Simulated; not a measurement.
**EuCd (P4/mmm, relaxed from a CsCl start): equation of state**

An exercise on one series of results from a longer session: the logs are not shown, and one member is left open.

Method: DFT PBE, scalar-relativistic, plane waves, PAW.

3 further runs of the same task are left out: 3 that didn't finish. Runs told in other sessions of the task aren't counted.

## Starting point

Symmetry: P4/mmm, No. 123, tetragonal system. The conventional cell has a = 3.943 Å, b = 3.943 Å, c = 3.901 Å, α = 90.00°, β = 90.00°, γ = 90.00°. Eu (site symmetry 4/mmm) has 8 Cd at 3.40 Å and 6 Eu at 3.90 to 3.94 Å in its first shell of neighbours. Cd (site symmetry 4/mmm) has 8 Eu at 3.40 Å and 6 Cd at 3.90 to 3.94 Å in its first shell of neighbours.

As a file:

```cif
data_structure
_symmetry_space_group_name_H-M 'P 1'
_symmetry_Int_Tables_number 1
_cell_length_a 3.9014
_cell_length_b 5.5757
_cell_length_c 7.8852
_cell_angle_alpha 45.000
_cell_angle_beta 90.000
_cell_angle_gamma 90.000
_cell_volume 121.29
loop_
_atom_site_label
_atom_site_type_symbol
_atom_site_fract_x
_atom_site_fract_y
_atom_site_fract_z
_atom_site_occupancy
Eu1 Eu 0.00000 0.00000 0.00000 1
Cd1 Cd 0.50000 0.50000 0.00000 1
Eu2 Eu 0.00000 0.00000 0.50000 1
Cd2 Cd 0.50000 0.50000 0.50000 1
```

This cell comes from an earlier session at PBE: 30.322 Å³/atom at -0.01 GPa, on a 10×10×5 mesh. The large moments point both ways and cancel.

Volume factors to run: 0.980, 1.020, 0.960, 1.040, 1.070, 1.100, 0.945.

The first run:

input.yaml

```yaml
crystal:
  lattice:
    - [3.8751738802, 0.0, 0.0]
    - [0.0, 3.9161549876, 3.9161549876]
    - [0.0, 0.0, 7.8323099753]
  atoms:
    - { symbol: Eu, position: [0.0, 0.0, 0.0], spin: 7.58 }
    - { symbol: Cd, position: [0.5, 0.5, 0.0] }
    - { symbol: Eu, position: [0.0, 0.0, 0.5], spin: -7.58 }
    - { symbol: Cd, position: [0.5, 0.5, 0.5] }
basis:
  ecutwfc: 420
  ecutrho_ratio: 4
kpoints:
  mp_grid: { grid: [10, 10, 5] }
hamiltonian:
  xc: pbe
scf:
  occupations: { method: gaussian, width: 0.05 }
output:
  forces: true
  stress: true
  eigenvalues: true
  populations: true
magnetization:
  spin_polarized: true
relax:
  f_tol: 0.01
  max_steps: 40
  cell: { stress_tol: 0.1, fix: [volume] }
```

The run is started by

```
dft run input.yaml --threads 2 --pin off --max-ram 2662MiB --backend cpu --events-out ev --progress --plain --runs-dir out
```

Among the steps run: Scaling the volume by 0.980; At 1.020 of the relaxed volume; Volume × 0.960; At 1.040 of the relaxed volume; Scaling the volume by 1.070; Scaling the volume by 1.100; At 0.945 of the relaxed volume.

One table of the session follows, with a row left open; its other results are not shown here.

It belongs to the step «The fit». 

```
volume (Å³/atom)  energy (meV/atom)  pressure (GPa)  moment of atom 1 (μB)
          28.654               9.93            2.01                   6.87
          29.109               5.09            1.40                   6.87
          29.715               1.22            0.66                   6.88
          30.322               0.00           -0.01                   6.89
          30.928               1.15           -0.60                   6.90
          31.535               4.41           -1.12                   6.90
          32.444                  ?               ?                      ?
          33.354              24.60           -2.37                   6.92
```

**Question.** Estimate the row for volume (Å³/atom) = 32.444.

Worked estimate for «energy (meV/atom)». A straight line through the neighbours (31.535, 4.41) and (33.354, 24.60) gives 4.41 + (24.60 − 4.41) × (32.444 − 31.535) / (33.354 − 31.535) = 14.50; a parabola fitted to 3 rows on both sides gives 12.55.

The run gave: energy (meV/atom): 12.74; pressure (GPa): -1.80; moment of atom 1 (μB): 6.91. In «energy (meV/atom)» the line misses by +1.76 and the parabola by -0.19.

Limits of these values: Warnings in the runs' records: given moment on shells, k point list ram cut, stability check not made.

Time and hardware: 8 of the runs behind this (inputs of 4 atoms) needed 44 s to 4.4 min of wall time each (median 50 s), on 2 threads of Arm Neoverse V2. The hosts were shared, and the program was a development build.
